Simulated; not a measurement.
**Structure optimisation: cobalt, bcc**

These are results of DFT, RPBE, plane waves (420 eV) with PAW, scalar-relativistic, not measurements. (PAW data from PBE, frozen cores regenerated.)

k-point mesh 11×11×11, Fermi-Dirac smearing 0.05 eV, starting moments 1.70, -1.70 μB. Cell and atoms relax.

Starting structure:

```yaml
crystal:
  lattice:
    - [2.8082743434, 0.0, 0.0]
    - [0.0, 2.8082743434, 0.0]
    - [0.0, 0.0, 2.8082743434]
  atoms:
    - { symbol: Co, position: [0.0, 0.0, 0.0], spin: 1.7 }
    - { symbol: Co, position: [0.5, 0.5, 0.5], spin: -1.7 }
hamiltonian:
  xc: rpbe
  pseudopotentials:
    kind: paw
    paw:
      Co: "pseudopotentials/Co.paw"
basis:
  ecutwfc: 420
  fft_grid_basis: typed
kpoints:
  mp_grid: { grid: [11, 11, 11], shift: [0, 0, 0] }
magnetization:
  spin_polarized: true
scf:
  occupations: { method: fermi_dirac, width: 0.05 }
relax:
  max_steps: 60
  f_tol: 0.01
  cell: {}
output:
  write_density: true
  write_potential: true
  elf: true
  volumetric_format: npy
```

Task: What cell does the relaxation end in?

Result: Im-3m (spin ignored) with a = 2.800 Å; 10.97 Å³ per atom against 11.07 at the start (-0.9 %).

Task: How much energy does the relaxation gain?

Result: 0.6 meV per atom.

Task: Which magnetic state does it end in?

Result: antiferromagnetic, largest moment 0.88 μB in the atomic sphere; moments 0.88, -0.88 μB.

The RPBE relaxation behind this (2 atoms in its input) needed 9.2 s of wall time on 2 threads of Intel Xeon Platinum 8259CL (Skylake/Cascade Lake). The host was shared with other jobs. The program was a development build.
